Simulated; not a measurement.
Start of a relaxation of Ta2Ru:

```cif
data_structure
_symmetry_space_group_name_H-M 'P 1'
_symmetry_Int_Tables_number 1
_cell_length_a 2.8147
_cell_length_b 2.8147
_cell_length_c 13.6680
_cell_angle_alpha 90.000
_cell_angle_beta 90.000
_cell_angle_gamma 120.000
_cell_volume 93.78
loop_
_atom_site_label
_atom_site_type_symbol
_atom_site_fract_x
_atom_site_fract_y
_atom_site_fract_z
_atom_site_occupancy
Ta1 Ta 0.33333 0.66667 0.66667 1
Ta2 Ta 0.33333 0.66667 0.00000 1
Ta3 Ta 0.33333 0.66667 0.33333 1
Ta4 Ta 0.66667 0.33333 0.50000 1
Ru1 Ru 0.66667 0.33333 0.83333 1
Ru2 Ru 0.66667 0.33333 0.16667 1
```

Level of theory: DFT PBE, scalar-relativistic, plane waves, PAW. Cutoff 420 eV, Gaussian smearing, Γ-centred meshes. Cell and atoms relax first on a coarse mesh and then on a finer one. In between, the cell is made exact in the group found at 0.06 Å. In metals the finer mesh still leaves noise of several meV/atom or more. The steps can't lower the symmetry of their start. No spin polarisation in the relaxation; trial moments died out in a coarse test.

A guess keeps its type if space group and coordination stay and the shape of the cell changes little (axis ratios within about 15 %, angles within 6°); the volume may change.

Question: Does it keep its structure type, or change into something else?

Answer: It keeps its type. The symmetry stays P-6m2 (No. 187). The volume per atom grows by 8.4 %, from 15.6 to 16.9 Å³. The shortest distance goes from 2.80 Å (Ta–Ru and Ta–Ta) to 2.75 Å (Ta–Ru). The ratio c/a of the conventional cell changes by a factor of 0.97. Counting neighbours within 15 % of an atom's shortest distance, the start has Ru 12, Ta 12 and the end Ru 12, Ta 12.

The zero of energy is the elements' standard structures at the same level; no fitted shifts are applied.

Question: At what energy does it end?

Answer: +0.09 eV/atom. A positive value: parting into the elements would lower its energy.

The last run used a 12×12×4 mesh (in the run's order of axes) for its 6-atom cell and Gaussian smearing of 0.10 eV. Spin–orbit coupling, which can matter for Ta, is left out. A structure relaxed within its symmetry needn't be a true minimum. Another cell of Ta2Ru relaxed alike, in P-3m1, lies 103 meV/atom lower, so this cell isn't the stable form at this level.

Wall time of the runs, where recorded: PBE single point (2 runs, 6 atoms), 4.5 to 27 s each; PBE cell relaxation (3 runs, 3 to 6 atoms), 34 s to 2.3 min each. They ran on one thread of Intel Xeon Platinum 8259CL (Skylake/Cascade Lake). Launch command: `dft run input.yaml --threads 1 --pin off --max-ram 2560MiB --backend cpu --events-out ev --progress --plain --runs-dir out`. The times give a sense of scale, and aren't a controlled comparison. The hosts were shared with other jobs. The program was a development build.
